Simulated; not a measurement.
The elements of this relaxed trial crystal are hidden behind letters.

```
lattice vectors (Å)
  -2.1152    2.1152   15.1574
   2.1152   -2.1152   15.1574
   2.1152    2.1152  -15.1574
fractional positions
X 0.5983 0.5983 0.0000
X 0.4017 0.4017 0.0000
Z 0.1966 0.1966 0.0000
Z 0.8034 0.8034 0.0000
Z 0.0000 0.0000 0.0000
Q 0.1429 0.6429 0.5000
Q 0.7500 0.2500 0.5000
Q 0.3571 0.8571 0.5000
Q 0.9463 0.4463 0.5000
Q 0.5537 0.0537 0.5000
```

Theory: DFT PBE, scalar-relativistic, plane waves, PAW. Cutoff 420 eV, Γ-centred 10×10×10 mesh (10-atom cell), Gaussian smearing of 0.02 eV, no spin polarisation.

```
Space group                                  : I-4m2 (No. 119)
Conventional cell                            : a = 4.230 Å, c = 30.315 Å
Volume per atom                              : 27.13 Å³
Density                                      : 5.28 g/cm³
Formation energy                             : −0.652 eV/atom
Gap on the 10×10×10 mesh of the 10-atom cell : 0.64 eV
```

Energies are uncorrected and count from the elements' standard states at the same level.

Question: X is a d-block element of period 4, Z is a d-block element of period 5 and Q is a p-block element of period 4. Which elements are they?

Answer: X = Zn, Z = Cd, Q = Se, so the formula is Zn2Cd3Se5. Density times volume gives a mean mass of 5.28 × 27.13/1.6605 = 86.3 u per atom, and this set has 86.3 u. Zn is surrounded by 4 Se at 2.51 Å; around Cd on a site of symmetry 2mm lie 4 Se at 2.66–2.67 Å; around Se on a site of symmetry 2mm lie 2 Zn at 2.51 Å and 2 Cd at 2.67 Å; 3 more sites not described. Other sets within the hints have nearly the same mass, so mass alone doesn't settle it; this one was computed.

Kohn–Sham gaps at this level usually fall short of measured ones. A later test with randomly moved atoms came back to the same energy, though modes that don't fit the test's cell weren't probed.

Wall times with 10 atoms in the input, where recorded: PBE single point, 40 s; PBE cell relaxation (2 runs), 3.2 to 11 min each. They ran on 4 threads of AMD EPYC (Zen 3). Launch command: `dft run input.yaml --threads 4 --pin off --max-ram 8192MiB --backend cpu --events-out ev --progress --plain --runs-dir out`. Each time covers all that its run computed. The hosts were shared, and the program was a development build.
